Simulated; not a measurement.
BaCaSnH, a known structure type with other elements, at an estimated volume

```xyz
4
Lattice="2.4037 4.1633 0.0000 -2.4037 4.1633 0.0000 0.0000 0.0000 5.4461" Properties=species:S:1:pos:R:3 pbc="T T T"
H     0.0002    5.5509    5.2501
Sn   -0.0002    2.7756    2.4317
Ba    0.0002    5.5509    3.3570
Ca    0.0000    0.0000    0.0000
```

Single point with PBE, no spin polarisation. Cutoff 420 eV, PAW datasets, 8×8×6 Γ-centred k mesh, fermi-dirac filling (width 0.1 eV).

Stress: The pressure is 9.9 GPa (compression positive), so with the atoms held at these fractions the cell would first expand; the forces are large, so a full relaxation may end otherwise.
Forces: The largest is on H1: 3.82 eV/Å, components (0.00, 0.00, 3.82). It makes 180° with the line to a nearest neighbour, Ba3 at 1.89 Å, pointing away from it.
Charges: Bader charges in e: Ba +0.70, Ca +1.29, Sn -1.28, H -0.71. In the mean Ca gives up most and Sn takes most.
Formation energy: 0.43 eV an atom against the elements' usual phases (free molecules for gases, crystals otherwise, with no correction for O₂ or N₂), so at this geometry it isn't bound against them. Relaxing would lower it.
Electronic structure: It is a metal, with about 3.3 states/eV a cell as the mean within 0.25 eV of the Fermi level.

Origin: a known structure type with other elements, at an estimated volume, so it need not be a known compound. Caveats: atoms or cell far from equilibrium.

The run behind this (4 atoms in its input) needed 58 s of wall time on one thread (processor not recorded). The command was `dft run input.yaml --threads 1 --pin off --max-ram 2560MiB --backend cpu --events-out ev --progress --plain --runs-dir out`. The program was a development build.
